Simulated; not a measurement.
Method: DFT PBE, scalar-relativistic, plane waves, PAW. Settings: cutoff 420 eV, Γ-centred meshes spaced at most about 0.3 Å⁻¹, and about 0.25 Å⁻¹ or finer for metals (2π included), Gaussian smearing. Spin is collinear.

All energies are static (0 K, no zero-point motion).

Two relaxed structures of Co3Si4Ru:

A. (parallel moments up to 0.5 μB) Space group P4/mmm (No. 123), tetragonal, a = 4.021 Å, c = 5.621 Å. Around Si lie 6 Co at 2.42–2.49 Å, 2 Ru at 2.49 Å and 6 Si at 2.69–2.93 Å; Co on its first site has 8 Si at 2.42 Å, 2 Ru at 2.81 Å and 4 Co at 2.84 Å; around Co on its second site lie 8 Si at 2.42 Å and 6 Co at 2.81–2.84 Å; Co on its third site has 8 Si at 2.49 Å, 2 Co at 2.81 Å and 4 Ru at 2.84 Å; around Ru lie 8 Si at 2.49 Å and 6 Co at 2.81–2.84 Å.

B. (parallel moments up to 0.4 μB) Space group P4/mmm (No. 123), tetragonal, a = 2.864 Å, c = 11.000 Å. Around Si on its first site lie 4 Co at 2.42 Å, 4 Ru at 2.52 Å, 1 Si at 2.66 Å and 5 Si at 2.86–3.00 Å; Si on its second site is surrounded by 8 Co at 2.43 Å, 2 Si at 2.66–2.68 Å and 4 Si at 2.86 Å; around Ru lie 8 Si at 2.52 Å, 2 Co at 2.82 Å and 4 Ru at 2.86 Å; Co on a site of symmetry 4mm is surrounded by 8 Si at 2.42–2.43 Å, 1 Co at 2.68 Å, 1 Ru at 2.82 Å and 4 Co at 2.86 Å; Co on a site of symmetry 4/mmm is surrounded by 8 Si at 2.43 Å, 2 Co at 2.68 Å and 4 Co at 2.86 Å.

**Question.** Which placement of the atoms is lower in energy, and by how much?

**Answer.** B is lower, by 31 meV/atom. The two share one framework of sites and differ in which element sits where. A has space group P4/mmm (No. 123), 11.4 Å³/atom and no gap on its mesh; B has space group P4/mmm (No. 123), 11.3 Å³/atom and no gap. Counting Si atoms around Co and Ru (those within 1.25 times the shortest such distance or 1.15 times the sum of covalent radii, 1.27 where that leaves under three), A and B both have Co 8, Ru 8. Both come from invented guesses.

Another magnetic order may lie lower. Cells relaxed within their symmetry can be saddle points.
